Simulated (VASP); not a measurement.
The system is Te2Os.

```
Os Te
1.0
     0.00000    3.35547    3.35547
     3.35547    0.00000    3.35547
     3.35547    3.35547    0.00000
Os Te
1 2
Cartesian
  0.0000 0.0000 0.0000
  1.6777 1.6777 1.6777
  5.0332 5.0332 5.0332
```

The cell comes from a database or a generator and needn't be the stable form of this composition.

Base run:

- Program: VASP 6.6.1
- Functional: PW91
- Potentials or basis: VASP PAW PBE potentials, release 64 (Os, Te)
- Cutoff: 520 eV
- k mesh: 7 × 7 × 7
- Occupations: fermi-dirac, width 0.05 eV
- Spin: no spin polarisation

Its results: pressure -7.1 GPa.

Question: The run is repeated on the same cell with these changes: functional from PW91 to BLYP. What comes out?

Answer: Pressure -0.6 GPa.

BLYP binds less tightly than PW91, so the same cell stands under more pressure.

Caveats: the PAW data sets were made with another functional, which shifts forces and pressure a little.

Wall time of the runs with 3 atoms in the input: BLYP band structure, 2.3 min; PW91 band structure, 2.8 min. They ran on one MPI rank of AMD EPYC 7R13 (Zen 3). Launch command: `mpirun -np 1 vasp_std > vasp.out`. Each time covers all that its run computed. The hosts were shared with other jobs.
